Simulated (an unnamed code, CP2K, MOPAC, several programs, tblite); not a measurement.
Energy against volume for ZnHg₃S₄ as one 8-atom ordering (I-42m) on the zincblende lattice, at fixed shape and fractional coordinates, computed by several methods (PBE and r2SCAN, where shown, with plane waves in the unnamed code); the cell shown is that of r2SCAN. With free coordinates or axes held, a curve is too stiff, and on another method's shape its minimum isn't the method's own volume. The symmetry is I-42m (No. 121, tetragonal); a = 5.792 Å, c = 11.547 Å in the conventional setting, 24.21 Å³ an atom. Zn has 4 S at 2.34 Å; S has 1 Zn at 2.34 Å and 3 Hg at 2.56–2.57 Å; Hg has 4 S at 2.56 Å; Hg has 4 S at 2.57 Å. Note: simulated data, non-magnetic, for a generated structure that need not be the stable one. Energies count from each curve's lowest point; fits are third-order Birch-Murnaghan.

```cif
data_structure
_symmetry_space_group_name_H-M 'P 1'
_symmetry_Int_Tables_number 1
_cell_length_a 7.0786
_cell_length_b 7.0786
_cell_length_c 7.0786
_cell_angle_alpha 131.705
_cell_angle_beta 131.705
_cell_angle_gamma 70.696
_cell_volume 193.66
loop_
_atom_site_label
_atom_site_type_symbol
_atom_site_fract_x
_atom_site_fract_y
_atom_site_fract_z
_atom_site_occupancy
Zn1 Zn 0.00000 0.00000 0.00000 1
S1 S 0.35034 0.35034 0.46598 1
Hg1 Hg 0.75000 0.25000 0.50000 1
S2 S 0.11564 0.64966 0.00000 1
Hg2 Hg 0.50000 0.50000 0.00000 1
S3 S 0.88436 0.88436 0.53402 1
Hg3 Hg 0.25000 0.75000 0.50000 1
S4 S 0.64966 0.11564 0.00000 1
```

GFN2-xTB (tblite), on the shape of the cell shown, as a cluster of 64 atoms at the zone centre:
```
V (Å³/atom)  E (meV/atom)
     21.303        256.23
     22.756        148.54
     24.208         75.39
     25.661         28.06
     27.113          0.00
```
The lowest point is an end point, so the minimum isn't bracketed.

r2SCAN, on the shape of its own relaxed cell:
```
V (Å³/atom)  E (meV/atom)
     22.756         19.31
     23.482          4.54
     24.208          0.00
     24.934          4.09
     25.661         15.43
```
V₀ = 24.21 Å³ an atom and B₀ = 63 GPa.

PBE/SZV (CP2K), on the shape of the cell shown:

| V (Å³/atom) | E (meV/atom) |
| --- | --- |
| 21.303 | 137.72 |
| 22.756 | 36.75 |
| 24.208 | 0.00 |
| 25.661 | 9.98 |
| 27.113 | 53.11 |

V₀ = 24.57 Å³ an atom and B₀ = 79 GPa.

light PBE (260 eV, its own mesh), on the shape of the cell shown:

| V (Å³/atom) | E (meV/atom) |
| --- | --- |
| 22.271 | 84.94 |
| 23.240 | 52.93 |
| 24.208 | 16.43 |
| 25.176 | 0.00 |
| 26.145 | 27.39 |
| 27.113 | 21.59 |

The points scatter about a smooth fit, as a low cutoff and a light mesh can make them, so no fit is quoted.

PM7 (MOPAC), on the shape of the cell shown, as a cluster of 64 atoms at the zone centre:
```csv
V (Å³/atom),E (meV/atom)
21.303,0.00
22.756,13.42
24.208,70.84
25.661,157.43
27.113,264.45
```
The lowest point is an end point, so the minimum isn't bracketed.

Wall times, where recorded: PBE single point in the unnamed code (6 runs, 8 atoms), 1.2 to 3 s each on 2 threads; r2SCAN single point in the unnamed code (5 runs, 8 atoms), 32 to 38 s each on 2 threads. They ran on Arm Neoverse V1. The times give a sense of scale, and aren't a controlled comparison. The hosts were shared, so the times are rough. The unnamed code was a development build.
